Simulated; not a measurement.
# LuAs (WC type): a single-point run

Wanted: a converged single-point run for LuAs (WC type), and a check of what comes out. The structure is shown as the input types it.

Method: Kohn-Sham DFT, with the functional, basis and potentials that each input names (as first typed).

1 further run of the same task is left out (it didn't finish). Runs told in other sessions of the task aren't counted.

## Step 1: The system as given

It takes space group P-6m2 (No. 187, hexagonal). The conventional cell has a = 3.936 Å, b = 3.936 Å, c = 3.585 Å, α = 90.00°, β = 90.00°, γ = 120.00°. Lu (site symmetry -6m2) is surrounded by 6 As at 2.89 Å. As (site symmetry -6m2) is surrounded by 6 Lu at 2.89 Å.

Structure file:

```cif
data_structure
_symmetry_space_group_name_H-M 'P 1'
_symmetry_Int_Tables_number 1
_cell_length_a 3.9357
_cell_length_b 3.9357
_cell_length_c 3.5853
_cell_angle_alpha 90.000
_cell_angle_beta 90.000
_cell_angle_gamma 120.000
_cell_volume 48.09
loop_
_atom_site_label
_atom_site_type_symbol
_atom_site_fract_x
_atom_site_fract_y
_atom_site_fract_z
_atom_site_occupancy
Lu1 Lu 0.00000 0.00000 0.00000 1
As1 As 0.66667 0.33333 0.50000 1
```

## Step 2: The calculation

The input, input.yaml:

```yaml
crystal:
  lattice:
    - [3.935656406502, 2.886754485079e-11, 0.0]
    - [-1.967828203276, 3.408378428584, 0.0]
    - [0.0, 0.0, 3.5853138825]
  atoms:
    - { symbol: Lu, position: [-3.700743415525e-17, 0.0, 0.0] }
    - { symbol: As, position: [0.6666666666667, 0.3333333333333, 0.5] }
basis:
  ecutwfc: 420
  ecutrho_ratio: 4
kpoints:
  mp_grid: { grid: [10, 10, 10] }
hamiltonian:
  xc: pbe
  hubbard: { sites: [{ species: As, l: p, u_eff: 40.0 }] }
scf:
  occupations: { method: gaussian, width: 0.05 }
  max_iter: 75
output:
  forces: true
  stress: true
```

Command:

```sh
$ dft run input.yaml --threads 2 --pin off --max-ram 2662MiB --backend cpu --events-out ev --progress --plain --runs-dir out
```

**Question.** How will this run end, and is anything wrong with its input?

This run ends as converged. It gives a pressure of 27 GPa, which is large; a structure far from rest gives such values too, whatever the setting.

In the input, hamiltonian.hubbard.sites is [{species: As, l: p, u_eff: 40.0}]. The U is far outside the few eV that correlated shells need; it reshapes the shell's occupations.

The test: delete hamiltonian.hubbard.sites.

Of two timed runs behind this (inputs of 2 atoms), the shorter needed 8.5 s of wall time and the longer 25 s, on 2 threads of Arm Neoverse V2. Of these: PBE single point, 25 s. The hosts were shared, and the program was a development build.
